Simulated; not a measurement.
# WO₃ under strain — 17O NMR of the central transition

Cell: an entry of the Crystallography Open Database (COD), relaxed with PBE at fixed cell and then changed (z compressed by 1 %, ions relaxed).

```cif
data_structure
_symmetry_space_group_name_H-M 'P 1'
_symmetry_Int_Tables_number 1
_cell_length_a 5.5580
_cell_length_b 5.5580
_cell_length_c 3.7075
_cell_angle_alpha 90.000
_cell_angle_beta 90.000
_cell_angle_gamma 90.000
_cell_volume 114.53
loop_
_atom_site_label
_atom_site_type_symbol
_atom_site_fract_x
_atom_site_fract_y
_atom_site_fract_z
_atom_site_occupancy
W1 W 0.50000 0.00000 0.99738 1
W2 W 0.00000 0.50000 0.00262 1
O3 O 0.50000 0.00000 0.49899 1
O4 O 0.00000 0.50000 0.50101 1
O5 O 0.25000 0.75000 0.00000 1
O6 O 0.75000 0.75000 0.00000 1
O7 O 0.75000 0.25000 0.00000 1
O8 O 0.25000 0.25000 0.00000 1
```

Atom numbers follow the list; atoms alike are taken as one site, whose name carries the number of the first.

Level of theory: DFT, PBE, plane waves and PAW, scalar-relativistic, 420 eV cutoff, Γ-centred 6×6×8 k-points, Fermi–Dirac smearing 0.02 eV.

17O has I = 5/2 and Q = -25.58 mb (Pyykkö 2018); at 16.4 T its Larmor frequency is ν₀ = 94.7 MHz. Only the quadrupole interaction is simulated: positions count from each site's isotropic chemical shift, and J coupling is left out, as are shift anisotropy and dipolar coupling, which fast spinning averages.

Question: Simulate the second-order pattern (fast magic-angle spinning, Gaussian broadening 0.04 kHz) of site O5 (2 W at 1.97 Å, angle 180°).

Answer: The calculation gives C_Q = -2.93 MHz and η = 0.28, so ν_Q = 0.439 MHz and the centre of gravity lies at -5.88 ppm (-0.557 kHz).

(offset (kHz), height): (-1.432, 0), (-1.371, 5), (-1.310, 8), (-1.249, 8), (-1.188, 9), (-1.127, 9), (-1.066, 10), (-1.005, 13), (-0.945, 38), (-0.884, 50), (-0.823, 74), (-0.762, 93), (-0.701, 69), (-0.640, 62), (-0.579, 60), (-0.518, 61), (-0.458, 65), (-0.397, 74), (-0.336, 100), (-0.275, 89), (-0.214, 67), (-0.153, 58), (-0.092, 20), (-0.032, 0)

At O5 V_zz points along the line of its two bonds (within 1°).

Without spin–orbit coupling the gradients at and beside W can be off by some per cent, at some sites by more. With a gap of 0.4 eV on this mesh, the gradients can still move by some per cent as the k-mesh gets denser. The database positions were far from equilibrium, so the relaxed structure may not be the compound's real one.

The relaxation (3 steps) took 15 s of wall time (15 s of CPU time) and 0.57 GiB at its peak, on 1 thread of Intel Xeon 6975P-C (Granite Rapids) (x86_64; 16 cores open to the job, memory cap 3.0 GiB, no GPU), a shared host with a load of 0.1 a core.
